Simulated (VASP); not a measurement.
Wanted: the native input for a VASP 6.6.1 run.

* Task: single point
* Functional: PBE
* Dispersion: D3(BJ)
* Potentials or basis: VASP PAW PBE potentials, release 64 (W_sv, S)
* Cutoff: 520 eV
* k mesh: 12 × 12 × 1
* Occupations: gaussian, width 0.1 eV
* Spin: no spin polarisation
* Dipole correction: yes
* Further INCAR settings: ALGO = Normal; EDIFF = 1e-07; NBANDS = 20

The structure of WS2 lies in POSCAR:

```
WS2
1.0
    3.1682885381      0.0000000000      0.0000000000
   -1.5841442690      2.7438183605      0.0000000000
    0.0000000000      0.0000000000     23.8721544203
W S
1 2
Direct
    0.0000000000      0.0000000000      0.2552362262
    0.3333333333      0.6666666667      0.3219683098
    0.6666666667      0.3333333333      0.1885041426
```

The cell was built by a generator and needn't be a form met in nature.

The cell isn't the ideal one: the lower layer alone in the bilayer's cell.

The input as run:

INCAR

```
SYSTEM = WS2
PREC = Accurate
ENCUT = 520
EDIFF = 1E-7
ISMEAR = 0
SIGMA = 0.1
LREAL = .FALSE.
LASPH = .TRUE.
NELM = 100
ALGO = Normal
ISIF = 2
LWAVE = .FALSE.
LCHARG = .FALSE.
LDIPOL = .TRUE.
IDIPOL = 3
DIPOL = 0.5 0.5 0.255
GGA = PE
IVDW = 12
NBANDS = 20
```

KPOINTS

```
Automatic mesh
0
G
  12 12 1
  0 0 0
```

Potentials or basis: VASP PAW PBE potentials, release 64 (W_sv, S).

Command:

```console
$ cat potpaw_PBE.64/W_sv/POTCAR potpaw_PBE.64/S/POTCAR > POTCAR
$ mpirun -np 1 vasp_std > vasp.out
```

It gave:

```
Largest force              : 0.036 eV/Å
Band gap on the k mesh     : none (metal or under the smearing width)
Dispersion energy per atom : -0.308 eV
```

Wall time 68 s on 1 thread of Intel(R) Xeon(R) Platinum 8559C (Emerald Rapids), with other jobs on the host, peak memory 0.35 GiB.
